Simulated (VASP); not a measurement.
# Au: RPA pressure from two volumes

Au, Fm-3m (no. 225), 1 atom in the cell. PBE, RPA total energies; PAW potentials Au_GW (PBE set).

Long-wave limit: left out; k mesh of the exchange step: 8 × 8 × 8; Volumes (share of the given one): 0.97, 1.03.

## Input

INCAR.step1:
```
  ALGO = Normal
  EDIFF = 1E-8
  ENCUT = 250
  GGA = PE
  ISMEAR = 0
  KPAR = 4
  LASPH = True
  LCHARG = False
  LREAL = False
  LWAVE = True
  PREC = Accurate
  SIGMA = 0.1
```

INCAR.step2, as INCAR.step1 but for:
```
- ALGO = Normal
- LWAVE = True
+ AEXX = 1.0
+ AGGAC = 0.0
+ ALDAC = 0.0
+ ALGO = Eigenval
+ LHFCALC = True
+ LWAVE = False
+ NELM = 1
+ PRECFOCK = Fast
```

INCAR.step3:
```
  ALGO = ACFDT
  EDIFF = 1E-8
  ENCUT = 250
  GGA = PE
  ISMEAR = 0
  LASPH = True
  LCHARG = False
  LREAL = False
  LWAVE = False
  NOMEGA = 16
  PREC = Accurate
  PRECFOCK = Fast
  SIGMA = 0.1
```

KPOINTS.step1:
```
k-points
0
Gamma
  8 8 8
```

KPOINTS.step3:
```
Automatic mesh
0
Gamma
  8 8 8
  0 0 0
```

POSCAR.step1:
```
Au
1.0
    0.0000000000      2.0144430390      2.0144430390
    2.0144430390      0.0000000000      2.0144430390
    2.0144430390      2.0144430390      0.0000000000
Au
1
Direct
    0.0000000000      0.0000000000      0.0000000000
```

POSCAR.step4:
```
Au
1.0
    0.0000000000      2.0551498253      2.0551498253
    2.0551498253      0.0000000000      2.0551498253
    2.0551498253      2.0551498253      0.0000000000
Au
1
Direct
    0.0000000000      0.0000000000      0.0000000000
```

Commands (each step's output is kept before the next begins):
```
cat potpaw_PBE.64/Au_GW/POTCAR > POTCAR
cp INCAR.step1 INCAR
cp KPOINTS.step1 KPOINTS
cp POSCAR.step1 POSCAR
mpirun -np 4 vasp_std > vasp.out
cp INCAR.step2 INCAR
mpirun -np 4 vasp_std > vasp.out
rm WAVECAR CHG
cp INCAR.step3 INCAR
cp KPOINTS.step3 KPOINTS
mpirun -np 4 vasp_std > vasp.out
rm WAVECAR CHG
cp INCAR.step1 INCAR
cp KPOINTS.step1 KPOINTS
cp POSCAR.step4 POSCAR
mpirun -np 4 vasp_std > vasp.out
cp INCAR.step2 INCAR
mpirun -np 4 vasp_std > vasp.out
rm WAVECAR CHG
cp INCAR.step3 INCAR
cp KPOINTS.step3 KPOINTS
mpirun -np 4 vasp_std > vasp.out
```

## Result

- RPA pressure (GPa): 5.1
- Volumes (Å³/atom): 16.349, 17.360
- Energy, smaller less larger volume (meV/atom): 32.5
- Pressure with exact exchange and no correlation (GPa): 22.2
- Pressure from correlation alone (GPa): -17.1
- Pressure in PBE (GPa): 12.0

The pressure is the energy difference between the two volumes (0.97 and 1.03 of the given one) over their difference.

VASP 6.6.1 took 421 s on 4 cores (AMD EPYC 9R45 (Zen 5)), a shared host.
